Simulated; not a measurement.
Sc3BN4 as one 8-atom ordering (P3m1) on the wurtzite lattice: a relaxation of cell and atoms (r2SCAN). It starts from the PBE minimum.

```yaml
crystal:
  lattice:
    - [3.3944518139, 0.0, 0.0]
    - [-1.6972259069, 2.9396815027, 0.0]
    - [0.0, 0.0, 10.1521614171]
  atoms:
    - { symbol: B, position: [0.3333333333, 0.6666666667, 0.0217147123] }
    - { symbol: Sc, position: [0.3333333333, 0.6666666667, 0.4900660384] }
    - { symbol: Sc, position: [0.6666666667, 0.3333333333, 0.2143351149] }
    - { symbol: Sc, position: [0.6666666667, 0.3333333333, 0.7663086798] }
    - { symbol: "N", position: [0.3333333333, 0.6666666667, 0.1622831782] }
    - { symbol: "N", position: [0.3333333333, 0.6666666667, 0.6969256909] }
    - { symbol: "N", position: [0.6666666667, 0.3333333333, 0.4227048486] }
    - { symbol: "N", position: [0.6666666667, 0.3333333333, 0.975661737] }
kpoints:
  mp_grid: { grid: [12, 12, 2] }
hamiltonian:
  xc: r2scan
scf:
  occupations: { method: fermi_dirac, width: 0.02 }
relax:
  f_tol: 0.005
  cell: {}
```

The trajectory has 9 recorded frames, each with positions in Å and forces in eV/Å. The last, and any step after a large change of cell, is solved on a basis re-selected at its cell; pressure is positive in compression.

Step 1: energy 0.0 meV/atom from step 1, largest force component 0.233 eV/Å, pressure -1.76 GPa
```xyz
8
Lattice="3.3945 0.0000 0.0000 -1.6972 2.9397 0.0000 0.0000 0.0000 10.1522" Properties=species:S:1:pos:R:3:forces:R:3 pbc="T T T"
B     0.0000    1.9598    0.2205    0.0000    0.0000    0.2328
Sc    0.0000    1.9598    4.9752    0.0000    0.0000   -0.0034
Sc    1.6972    0.9799    2.1760    0.0000    0.0000   -0.0755
Sc    1.6972    0.9799    7.7797    0.0000    0.0000   -0.0011
N     0.0000    1.9598    1.6475    0.0000    0.0000   -0.1325
N     0.0000    1.9598    7.0753    0.0000    0.0000   -0.0002
N     1.6972    0.9799    4.2914    0.0000    0.0000   -0.0145
N     1.6972    0.9799    9.9051    0.0000    0.0000   -0.0056
```

Step 2: energy -0.8 meV/atom from step 1, largest force component 0.112 eV/Å, pressure -0.25 GPa
```xyz
8
Lattice="3.3862 0.0000 0.0000 -1.6931 2.9325 0.0000 0.0000 0.0000 10.1087" Properties=species:S:1:pos:R:3:forces:R:3 pbc="T T T"
B     0.0000    1.9550    0.2205    0.0000    0.0000    0.1122
Sc    0.0000    1.9550    4.9518    0.0000    0.0000   -0.0129
Sc    1.6931    0.9775    2.1646    0.0000    0.0000   -0.0422
Sc    1.6931    0.9775    7.7463    0.0000    0.0000   -0.0113
N     0.0000    1.9550    1.6432    0.0000    0.0000   -0.0698
N     0.0000    1.9550    7.0452    0.0000    0.0000    0.0051
N     1.6931    0.9775    4.2716    0.0000    0.0000    0.0133
N     1.6931    0.9775    9.8644    0.0000    0.0000    0.0057
```

Step 3: energy -0.9 meV/atom from step 1, largest force component 0.019 eV/Å, pressure +0.03 GPa
```xyz
8
Lattice="3.3855 0.0000 0.0000 -1.6927 2.9319 0.0000 0.0000 0.0000 10.1003" Properties=species:S:1:pos:R:3:forces:R:3 pbc="T T T"
B     0.0000    1.9546    0.2236    0.0000    0.0000    0.0165
Sc    0.0000    1.9546    4.9457    0.0000    0.0000   -0.0030
Sc    1.6927    0.9773    2.1612    0.0000    0.0000   -0.0161
Sc    1.6927    0.9773    7.7387    0.0000    0.0000   -0.0044
N     0.0000    1.9546    1.6436    0.0000    0.0000   -0.0185
N     0.0000    1.9546    7.0386    0.0000    0.0000    0.0050
N     1.6927    0.9773    4.2677    0.0000    0.0000    0.0043
N     1.6927    0.9773    9.8569    0.0000    0.0000    0.0164
```

Step 4 (rejected): energy -0.9 meV/atom from step 1, largest force component 0.047 eV/Å, pressure +0.08 GPa
```xyz
8
Lattice="3.3854 0.0000 0.0000 -1.6927 2.9319 0.0000 0.0000 0.0000 10.0959" Properties=species:S:1:pos:R:3:forces:R:3 pbc="T T T"
B     0.0000    1.9546    0.2211    0.0000    0.0000    0.0467
Sc    0.0000    1.9546    4.9437    0.0000    0.0000    0.0046
Sc    1.6927    0.9773    2.1594    0.0000    0.0000   -0.0182
Sc    1.6927    0.9773    7.7366    0.0000    0.0000   -0.0117
N     0.0000    1.9546    1.6411    0.0000    0.0000   -0.0031
N     0.0000    1.9546    7.0372    0.0000    0.0000   -0.0015
N     1.6927    0.9773    4.2664    0.0000    0.0000    0.0009
N     1.6927    0.9773    9.8544    0.0000    0.0000   -0.0177
```

Step 5: energy -0.9 meV/atom from step 1, largest force component 0.008 eV/Å, pressure +0.03 GPa
```xyz
8
Lattice="3.3861 0.0000 0.0000 -1.6931 2.9325 0.0000 0.0000 0.0000 10.0973" Properties=species:S:1:pos:R:3:forces:R:3 pbc="T T T"
B     0.0000    1.9550    0.2237    0.0000    0.0000    0.0022
Sc    0.0000    1.9550    4.9438    0.0000    0.0000   -0.0032
Sc    1.6931    0.9775    2.1595    0.0000    0.0000   -0.0083
Sc    1.6931    0.9775    7.7362    0.0000    0.0000   -0.0002
N     0.0000    1.9550    1.6431    0.0000    0.0000    0.0009
N     0.0000    1.9550    7.0371    0.0000    0.0000    0.0015
N     1.6931    0.9775    4.2665    0.0000    0.0000    0.0026
N     1.6931    0.9775    9.8548    0.0000    0.0000    0.0047
```

Step 6: energy -0.9 meV/atom from step 1, largest force component 0.020 eV/Å, pressure -0.01 GPa
```xyz
8
Lattice="3.3878 0.0000 0.0000 -1.6939 2.9339 0.0000 0.0000 0.0000 10.0904" Properties=species:S:1:pos:R:3:forces:R:3 pbc="T T T"
B     0.0000    1.9560    0.2243    0.0000    0.0000    0.0141
Sc    0.0000    1.9560    4.9390    0.0000    0.0000   -0.0018
Sc    1.6939    0.9780    2.1562    0.0000    0.0000    0.0103
Sc    1.6939    0.9780    7.7303    0.0000    0.0000   -0.0058
N     0.0000    1.9560    1.6438    0.0000    0.0000   -0.0198
N     0.0000    1.9560    7.0326    0.0000    0.0000    0.0030
N     1.6939    0.9780    4.2638    0.0000    0.0000    0.0009
N     1.6939    0.9780    9.8491    0.0000    0.0000   -0.0009
```

Step 7: energy -0.9 meV/atom from step 1, largest force component 0.006 eV/Å, pressure 0.00 GPa
```xyz
8
Lattice="3.3879 0.0000 0.0000 -1.6939 2.9340 0.0000 0.0000 0.0000 10.0898" Properties=species:S:1:pos:R:3:forces:R:3 pbc="T T T"
B     0.0000    1.9560    0.2242    0.0000    0.0000   -0.0012
Sc    0.0000    1.9560    4.9388    0.0000    0.0000    0.0041
Sc    1.6939    0.9780    2.1569    0.0000    0.0000   -0.0058
Sc    1.6939    0.9780    7.7293    0.0000    0.0000    0.0025
N     0.0000    1.9560    1.6433    0.0000    0.0000    0.0032
N     0.0000    1.9560    7.0322    0.0000    0.0000   -0.0030
N     1.6939    0.9780    4.2641    0.0000    0.0000   -0.0015
N     1.6939    0.9780    9.8481    0.0000    0.0000    0.0020
```

Step 8: energy -0.9 meV/atom from step 1, largest force component 0.001 eV/Å, pressure 0.00 GPa
```xyz
8
Lattice="3.3877 0.0000 0.0000 -1.6939 2.9339 0.0000 0.0000 0.0000 10.0908" Properties=species:S:1:pos:R:3:forces:R:3 pbc="T T T"
B     0.0000    1.9559    0.2242    0.0000    0.0000    0.0006
Sc    0.0000    1.9559    4.9395    0.0000    0.0000   -0.0008
Sc    1.6939    0.9779    2.1569    0.0000    0.0000    0.0005
Sc    1.6939    0.9779    7.7304    0.0000    0.0000    0.0000
N     0.0000    1.9559    1.6434    0.0000    0.0000   -0.0006
N     0.0000    1.9559    7.0328    0.0000    0.0000    0.0009
N     1.6939    0.9779    4.2642    0.0000    0.0000    0.0000
N     1.6939    0.9779    9.8493    0.0000    0.0000   -0.0005
```

Step 9: energy -0.8 meV/atom from step 1, largest force component 0.001 eV/Å, pressure 0.00 GPa
```xyz
8
Lattice="3.3877 0.0000 0.0000 -1.6939 2.9339 0.0000 0.0000 0.0000 10.0908" Properties=species:S:1:pos:R:3:forces:R:3 pbc="T T T"
B     0.0000    1.9559    0.2242    0.0000    0.0000    0.0006
Sc    0.0000    1.9559    4.9395    0.0000    0.0000   -0.0007
Sc    1.6939    0.9779    2.1569    0.0000    0.0000    0.0005
Sc    1.6939    0.9779    7.7304    0.0000    0.0000    0.0001
N     0.0000    1.9559    1.6434    0.0000    0.0000   -0.0006
N     0.0000    1.9559    7.0328    0.0000    0.0000    0.0009
N     1.6939    0.9779    4.2642    0.0000    0.0000    0.0000
N     1.6939    0.9779    9.8493    0.0000    0.0000   -0.0005
```

The walk took 8 steps and changed the volume by -1.0 %. The last SCF, on a fresh basis, lies 0.8 meV an atom below the first. At the end: space group P3m1 (No. 156), trigonal; a = 3.388 Å, c = 10.091 Å in the conventional setting, 12.54 Å³ an atom. Around B lie 4 N at 1.42–2.01 Å; around Sc lie 4 N at 2.07–2.09 Å; around Sc lie 5 N at 2.02–2.40 Å; around Sc lie 4 N at 2.08–2.12 Å; around N lie 1 B at 1.42 Å and 3 Sc at 2.02 Å; around N lie 4 Sc at 2.08–2.09 Å; around N lie 4 Sc at 2.07–2.11 Å; around N lie 3 B at 2.01 Å and 2 Sc at 2.12–2.40 Å.

Command: `dft run input.yaml --threads 4 --pin off --max-ram 6451MiB --backend cpu --events-out ev --progress --plain --runs-dir out`. Wall time 17 s on 4 threads of AMD EPYC 9B45 (Zen 5), with other jobs on the host; peak host memory 0.69 GiB.

Note: simulated data, non-magnetic, for a generated structure that need not be the stable one.
